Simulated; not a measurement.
Computed with an electronic-structure code, DFT PBE, scalar-relativistic, plane waves, PAW. All cells share a 420 eV cutoff and Γ-centred k meshes spaced about 0.3 Å⁻¹ or finer (0.25 for metals, 2π included). No spin polarisation.

All energies are static (0 K, no zero-point motion).

Two relaxed structures of SrAl₂O₅:

A.

```yaml
crystal:
  lattice:
    - [-2.22028, 4.64645, 2.47903]
    - [2.22028, -4.64645, 2.47903]
    - [2.22028, 4.64645, -2.47903]
  atoms:
    - { symbol: Sr, position: [0.86359, 0.86359, 0.00000] }
    - { symbol: Al, position: [0.24022, 0.92002, 0.32019] }
    - { symbol: Al, position: [0.59983, 0.92002, 0.67981] }
    - { symbol: O, position: [0.54872, 0.04872, 0.50000] }
    - { symbol: O, position: [0.32932, 0.87895, 0.95336] }
    - { symbol: O, position: [0.32932, 0.37596, 0.45037] }
    - { symbol: O, position: [0.92558, 0.87895, 0.54963] }
    - { symbol: O, position: [0.92558, 0.37596, 0.04664] }
```

B.

```yaml
crystal:
  lattice:
    - [1.91382, -5.38554, 0.00000]
    - [1.91382, 5.38554, 0.00000]
    - [0.00000, 0.00000, 10.52609]
  atoms:
    - { symbol: Sr, position: [0.12785, 0.87215, 0.25000] }
    - { symbol: Sr, position: [0.87215, 0.12785, 0.75000] }
    - { symbol: Al, position: [0.81189, 0.18811, 0.08136] }
    - { symbol: Al, position: [0.81189, 0.18811, 0.41864] }
    - { symbol: Al, position: [0.18811, 0.81189, 0.91864] }
    - { symbol: Al, position: [0.18811, 0.81189, 0.58136] }
    - { symbol: O, position: [0.98232, 0.01768, 0.06814] }
    - { symbol: O, position: [0.27847, 0.72153, 0.06653] }
    - { symbol: O, position: [0.98232, 0.01768, 0.43186] }
    - { symbol: O, position: [0.27847, 0.72153, 0.43347] }
    - { symbol: O, position: [0.76834, 0.23166, 0.25000] }
    - { symbol: O, position: [0.01768, 0.98232, 0.93186] }
    - { symbol: O, position: [0.72153, 0.27847, 0.93347] }
    - { symbol: O, position: [0.01768, 0.98232, 0.56814] }
    - { symbol: O, position: [0.72153, 0.27847, 0.56653] }
    - { symbol: O, position: [0.23166, 0.76834, 0.75000] }
```

**Question.** Which would you expect to be lower, and how large is the difference?

**Answer.** B is lower, by 98 meV/atom. A has space group Imm2 (No. 44), 12.8 Å³/atom and no gap on its mesh; B has space group Cmcm (No. 63), 13.6 Å³/atom and a gap of 2.76 eV. Counting O atoms around Al and Sr (those within 1.25 times the shortest such distance or 1.15 times the sum of covalent radii, 1.27 where that leaves under three), A and B both have Sr 6, Al 5. B holds O–O pairs (shortest 1.48 Å, as in peroxide); in A the shortest O–O distance is 2.21 Å. The lower one is the more open, so pressure narrows the difference. Both come from trial cells of a structure search, whose lowest cell (Pmmn, 13.8 Å³/atom) lies 117 meV/atom below the lower of the two.

Kohn–Sham gaps at this level usually fall short of measured ones. A magnetic state wasn't ruled out in cells without spin, among them Imm2. Cells relaxed within their symmetry can be saddle points. Some types were kept out of the candidates beforehand, so the set may lack a known form.

Wall times, where recorded: PBE single point (2 runs, 8 atoms), 15 to 18 s each; PBE cell relaxation (3 runs, 8 to 16 atoms), 45 s to 3.5 min each. They ran on one thread of Intel Xeon 6975P-C (Granite Rapids). Launch command: `dft run input.yaml --threads 1 --pin off --max-ram 2560MiB --backend cpu --events-out ev --progress --plain --runs-dir out`. Each time covers all that its run computed. The hosts were shared, so the times are rough. The program was a development build.
